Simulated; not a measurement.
## ThSi2-type PaSi2

Method: PBE, scalar-relativistic; collinear spin; PAW, 420 eV, 10×10×10 k-mesh, Gaussian smearing of 0.05 eV; PAW files: the program's generated set soft_2.

```
Pa Si
1.0
    -1.97890    1.97890    7.14623
     1.97890   -1.97890    7.14623
     1.97890    1.97890   -7.14623
Pa Si
2 4
Direct
  0.00000 0.00000 0.00000
  0.75000 0.25000 0.50000
  0.41779 0.41779 0.00000
  0.16779 0.66779 0.50000
  0.33221 0.83221 0.50000
  0.58221 0.58221 0.00000
```

This is a trial structure made by placing the elements on a prototype's sites, so it needn't be the stable form.

Magnetic state: non-magnetic, site spin moments none.

The geometry was relaxed with PBE and stays fixed; the gap of the first row includes a band path, the others are on their meshes. A negative pressure means that the level wants a smaller cell.

| level | k-mesh | gap (eV) | P (GPa) | f electrons (Löwdin) | rough cost (core-min) |
| --- | --- | --- | --- | --- | --- |
| PBE | 10×10×10 | metal | 0.1 | 1.80 | – |
| PBE with spin–orbit coupling, moments started along [001] | 10×10×10 | metal | -0.1 | 1.76 | 14 |
| r²SCAN | 10×10×10, 500 eV | metal | -1.1 | 1.74 | 5 |

Task: And under LDA (10×10×10): gap, pressure?

Result: Gap zero (metallic), pressure -5.7 GPa.

Task: What do the gap and the pressure become under PBEsol (10×10×10)?

Result: Gap zero (metallic), pressure -3.6 GPa.

**Reading the ladder.**

To first order a pressure P at this geometry moves the equilibrium volume by ΔV/V ≈ P/B0, with B0 = 132 GPa from PBE's equation of state: r²SCAN −1.12/131.8 = −0.8 %, about 18.5 Å³/atom; PBEsol −3.61/131.8 = −2.7 %, about 18.1 Å³/atom; LDA −5.68/131.8 = −4.3 %, about 17.9 Å³/atom (from 18.66). These are estimates, not relaxations.

The pressures rise from LDA over PBEsol to PBE. The gradient terms favour an uneven density and so weaken the binding; PBEsol's are smaller than PBE's, and LDA has none.

The run wasn't fully tested for a lower electronic state.

Pressures are a third of the stress tensor's trace; costs are rough, on shared cores.
